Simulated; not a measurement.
Single sheet of AlN (a trial structure of the honeycomb type):

```yaml
crystal:
  lattice:
    - [3.12143, 0.00000, 0.00000]
    - [-1.56072, 2.70324, 0.00000]
    - [0.00000, 0.00000, 28.00000]
  periodic: [true, true, false]
  atoms:
    - { symbol: Al, position: [0.33333, 0.66667, 0.50000] }
    - { symbol: N, position: [0.66667, 0.33333, 0.50000] }
```

Theory: DFT PBE+D3(BJ), scalar-relativistic, plane waves, PAW. Settings: cutoff 420 eV, Γ-centred mesh 9×9×1 on the computed 4-atom cell, Gaussian smearing of 0.02 eV; no spin polarisation. The sheet is isolated along c (Coulomb cut-off).

Two copies are stacked at this cell; shifts count in fractions of a and b, turns are about the origin, and heights relax. Binding counts from two free sheets, negative where bound; one atom of each layer keeps its place in the plane.

Task: What binding, spacing and gap does each stacking have?

Result:
| stacking | binding (meV/Å²) | centre to centre (Å) | between outer atoms (Å) | gap (mesh and path) |
| --- | --- | --- | --- | --- |
| Upper layer shifted by (0, 0) | -12.4 | 3.93 | 3.92 | 2.32 eV |
| Upper layer shifted by (0.333, 0.667) | -43.4 | 2.69 | 2.64 | 2.69 eV |
| Upper layer shifted by (0.667, 0.333) | -43.4 | 2.69 | 2.64 | 2.69 eV |
| Upper layer shifted by (0.5, 0) | -34.0 | 2.90 | 2.86 | 2.47 eV |
| Upper layer turned by 180 degrees and shifted by (0, 0) | -122.9 | 2.18 | 2.06 | 3.79 eV |
| Upper layer turned by 180 degrees and shifted by (0.333, 0.667) | -14.9 | 3.74 | 3.73 | 2.29 eV |
| Upper layer turned by 180 degrees and shifted by (0.667, 0.333) | -17.0 | 3.60 | 3.59 | 2.52 eV |
| Upper layer turned by 180 degrees and shifted by (0.5, 0) | -17.6 | 3.56 | 3.55 | 2.35 eV |

An odd mesh misses points on the zone edge, so a gap read on it can be too wide.

Wall time of the runs, where recorded: PBE+D3(BJ) cell relaxation (2 atoms), 5.9 s on one thread of Intel Xeon 6975P-C (Granite Rapids); PBE+D3(BJ) relaxation (8 runs, 4 atoms), 15 to 49 s each on one thread (processor not recorded). Each time covers all that its run computed. Some hosts were shared with other jobs. The program was a development build.
